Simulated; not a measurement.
An ordered 8-atom cell of AlB3Sb4 on the zincblende lattice (Pmm2): a band-structure calculation (PBE). The cell was relaxed beforehand with r2SCAN.

The input:
```yaml
crystal:
  lattice:
    - [3.8510806022, 0.0, 0.0]
    - [0.0, 7.7993547333, 0.0]
    - [0.0, 0.0, 5.5148776343]
  atoms:
    - { symbol: B, position: [0.0, 0.7677513497, -0.0008364286] }
    - { symbol: Sb, position: [0.5, 0.7749421267, 0.2336438837] }
    - { symbol: B, position: [0.5, 0.0, 0.4947970052] }
    - { symbol: Sb, position: [0.0, 0.0, 0.7324947905] }
    - { symbol: B, position: [0.0, 0.2322486503, -0.0008364286] }
    - { symbol: Sb, position: [0.5, 0.2250578733, 0.2336438837] }
    - { symbol: Al, position: [0.5, 0.5, 0.5004702766] }
    - { symbol: Sb, position: [0.0, 0.5, 0.8066230174] }
kpoints:
  mp_grid: { grid: [6, 4, 6] }
  band_path:
    path:
      - [[0.0, 0.0, 0.0], [0.5, 0.0, 0.0], [0.5, 0.5, 0.0], [0.0, 0.5, 0.0], [0.0, 0.0, 0.0], [0.0, 0.0, 0.5], [0.5, 0.0, 0.5], [0.5, 0.5, 0.5], [0.0, 0.5, 0.5], [0.0, 0.0, 0.5]]
      - [[0.5, 0.0, 0.0], [0.5, 0.0, 0.5]]
      - [[0.0, 0.5, 0.0], [0.0, 0.5, 0.5]]
      - [[0.5, 0.5, 0.0], [0.5, 0.5, 0.5]]
    npoints: 10
hamiltonian:
  xc: pbe
scf:
  occupations: { method: fermi_dirac, width: 0.02 }
  n_extra_bands: 6
output:
  forces: true
  stress: true
  eigenvalues: true
  write_density: true
  write_potential: true
  elf: true
  volumetric_format: npy
```

Run as `dft run input.yaml --threads 4 --pin off --max-ram 6451MiB --backend cpu --events-out ev --progress --plain --runs-dir out`. It took 26 s on 4 threads of Arm Neoverse V1 (shared host); peak host memory 0.85 GiB.

Question: Predict the output.

Answer: The log, with set-up remarks and timings taken out:
```
scf.n_extra_bands = 6 over 36 filled bands (N_el = 72.0): the run solves 42 bands
Pseudopotential: B, paw, valence charge 3, recommended cutoff 420 eV (normal)
Pseudopotential: Sb, paw, valence charge 15, recommended cutoff 420 eV (normal)
Pseudopotential: Al, paw, valence charge 3, recommended cutoff 420 eV (normal)
Functional definition: PBE
Crystal: 8 atoms, lattice volume = 165.645 Å³
Basis set: ecut = 420 eV, 3277 PW (Γ)
Symmetry: 4 space group operations
Space group: Pmm2 (ITA 25)
k-points: 48 of 144 (time reversal used)
preconditioner: auto → Resta (q_TF=auto, 2.375 Å⁻¹)  ε∞=5.2  [σ=0.020 eV  ℏωp=16.3 eV]
SCF 1 converged in 7 iterations: F = -26940.334761 eV  dr2 = 4.84e-8
SCF converged after 7 iterations
Free energy (F): -26940.334761 eV
Internal energy: -26940.334346 eV  (E = F + TS)
E sigma→0 (E₀):  -26940.334553 eV
Entropy (-TS):   -0.000415 eV (-0.052 meV/atom)
Fermi energy:    9.639191 eV
--- Forces (eV/Å), atoms counted from 1 ---
  atom   1  B       0.00000    -0.01320    -0.01077
  atom   2  Sb      0.00000      0.03887    -0.05618
  atom   3  B       0.00000      0.00000      0.03851
  atom   4  Sb      0.00000      0.00000      0.00270
  atom   5  B       0.00000      0.01320    -0.01077
  atom   6  Sb      0.00000    -0.03887    -0.05618
  atom   7  Al      0.00000      0.00000    -0.05846
  atom   8  Sb      0.00000      0.00000      0.15115
--- Stress (GPa, compression-positive) ---
        1.129847       0.000000       0.000000
        0.000000       1.216357       0.000000
        0.000000       0.000000       1.211196
  P = ⅓ Tr σ = 1.1858 GPa (11.858 kbar)
```
Iteration counts and the last digits belong to this one run.

Levels along the path, in eV from the valence top (v1 is the last filled band, c1 the first empty one):

| point | distance (1/Å) | v3 | v2 | v1 | c1 | c2 |
| --- | --- | --- | --- | --- | --- | --- |
| Γ | 0.00 | -0.49 | -0.36 | 0.00 | 0.06 | 0.61 |
| · | 0.41 | -2.73 | -2.17 | -0.72 | 0.64 | 1.49 |
| X | 0.82 | -3.37 | -2.40 | -1.51 | 0.36 | 0.43 |
| · | 1.02 | -3.37 | -3.01 | -2.17 | 0.51 | 0.77 |
| S | 1.22 | -3.45 | -3.39 | -2.78 | 0.97 | 1.74 |
| · | 1.63 | -2.53 | -2.43 | -2.09 | 0.77 | 0.93 |
| Y | 2.03 | -1.97 | -1.11 | -0.06 | 0.74 | 1.07 |
| · | 2.24 | -1.32 | -1.02 | -0.03 | 0.51 | 1.22 |
| Γ | 2.44 | -0.49 | -0.36 | 0.00 | 0.06 | 0.61 |
| · | 2.72 | -1.89 | -1.19 | -0.50 | 0.18 | 1.05 |
| Z | 3.01 | -1.93 | -1.65 | -0.68 | 0.30 | 0.62 |
| · | 3.41 | -2.51 | -2.42 | -1.70 | 1.06 | 2.18 |
| U | 3.82 | -2.00 | -1.87 | -1.41 | 0.32 | 1.37 |
| · | 4.02 | -2.38 | -2.20 | -2.11 | 1.12 | 2.04 |
| R | 4.23 | -2.85 | -2.84 | -2.67 | 2.06 | 2.07 |
| · | 4.63 | -2.01 | -1.80 | -1.63 | 1.85 | 1.91 |
| T | 5.04 | -2.24 | -2.01 | -0.74 | 1.30 | 1.61 |
| · | 5.24 | -1.97 | -1.93 | -0.71 | 0.93 | 1.02 |
| Z | 5.44 | -1.93 | -1.65 | -0.68 | 0.30 | 0.62 |
| X | 5.44 | -3.37 | -2.40 | -1.51 | 0.36 | 0.43 |
| · | 5.67 | -3.26 | -2.36 | -1.48 | 1.09 | 1.15 |
| · | 5.96 | -2.06 | -1.95 | -1.41 | 0.38 | 1.43 |
| U | 6.01 | -2.00 | -1.87 | -1.41 | 0.32 | 1.37 |
| Y | 6.01 | -1.97 | -1.11 | -0.06 | 0.74 | 1.07 |
| · | 6.18 | -1.60 | -1.34 | -0.20 | 0.81 | 1.07 |
| · | 6.47 | -2.12 | -1.47 | -0.67 | 1.17 | 1.41 |
| T | 6.58 | -2.24 | -2.01 | -0.74 | 1.30 | 1.61 |
| S | 6.58 | -3.45 | -3.39 | -2.78 | 0.97 | 1.74 |
| · | 6.70 | -3.35 | -3.12 | -2.71 | 0.90 | 1.52 |
| · | 6.98 | -2.88 | -2.70 | -2.66 | 1.40 | 1.49 |
| R | 7.15 | -2.85 | -2.84 | -2.67 | 2.06 | 2.07 |

Planar averages along the third cell vector, from rho_z.tsv and v_z.tsv (valence density with its augmentation; electrostatic potential energy of an electron, of which only differences have a meaning):
```csv
z (Å),ρ (e/Å³),v_es (eV)
0.00,0.232,4.53
0.14,0.235,4.74
0.41,0.261,5.18
0.55,0.289,5.19
0.69,0.351,4.97
0.83,0.473,4.58
1.10,0.881,3.98
1.24,1.014,3.85
1.38,0.986,3.85
1.52,0.812,3.98
1.79,0.411,4.61
1.93,0.303,5.06
2.07,0.247,5.53
2.21,0.216,5.90
2.48,0.182,6.09
2.62,0.172,6.01
2.76,0.169,6.00
2.90,0.173,6.07
3.17,0.197,6.18
3.31,0.220,6.12
3.45,0.263,5.91
3.58,0.341,5.56
3.86,0.605,4.74
4.00,0.738,4.43
4.14,0.824,4.25
4.27,0.845,4.21
4.55,0.697,4.55
4.69,0.560,4.87
4.83,0.431,5.17
4.96,0.338,5.22
5.24,0.256,4.67
5.38,0.239,4.49
```

With PBE the gap is 0.06 eV and direct, at Γ. (With 0.02 eV of smearing so small a gap leaves both edges partly filled, and it could close between the points sampled.) The gap is the least over the mesh and the extra points. The mean pressure at these positions is +1.19 GPa, compression counted positive. The largest force is 0.15 eV/Å.

The calculation is spin-unpolarised, and the structure need not be a phase that has been made.

No spin-orbit coupling is included; it can move band edges with weight on the heavy atoms by tenths of an eV.
